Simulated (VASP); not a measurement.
## Ti2C under changes of volume

One of the cells (13.033 Å³/atom); the others are scaled copies at fixed shape and fractional positions:

```
Ti C
1.0
     3.04468    0.00000    0.00000
    -1.52234    2.63677    0.00000
     0.00000    0.00000    4.87043
Ti C
2 1
Direct
  0.33333 0.66667 0.75933
  0.66667 0.33333 0.24067
  0.00000 0.00000 0.00000
```

The cell was built by a generator and needn't be a form met in nature.

```yaml
Program: VASP 6.6.1
Functional: PBE
Potentials_or_basis: VASP PAW PBE potentials, release 64 (Ti_sv, C)
Cutoff: 520 eV
k_mesh: 10 × 10 × 6
Occupations: fermi-dirac, width 0.05 eV
Spin: no spin polarisation
```

```tsv
volume (Å³/atom)	energy over the lowest point (meV/atom)	pressure (GPa)	largest force (eV/Å)
12.011	?	?	?
12.267	43.12	15.5	0.466
12.522	22.14	10.8	0.235
13.033	1.21	2.6	0.175
13.289	0.00	-1.0	0.357
13.545	4.21	-4.2	0.525
```

Task: What does the run at 12.011 Å³/atom give?

Result: Energy over the lowest point 72.07 meV/atom; pressure 20.8 GPa; largest force 0.716 eV/Å.

Worked out: A Birch-Murnaghan fit of order 3 (a polynomial in V^(-2/3)) to the other rows has its minimum at 13.22 Å³/atom with B0 = V·E''(V) = 180 GPa and B' = 4.1 at fixed shape and positions, which overstates the stiffness. It gives 72.24 meV/atom at 12.011 Å³/atom, against the run's 72.07, and -dE/dV = 20.9 GPa, against 20.8.

Energies are extrapolated to zero smearing.

Time and hardware: 6 timed runs behind this (PBE equation of state; inputs of 3 atoms) needed 94 s to 2 min of wall time each (median 1.8 min), on one MPI rank of Intel Xeon Platinum 8259CL (Skylake/Cascade Lake). Launch command: `mpirun -np 1 vasp_std > vasp.out`. The hosts were shared, so the times are rough.
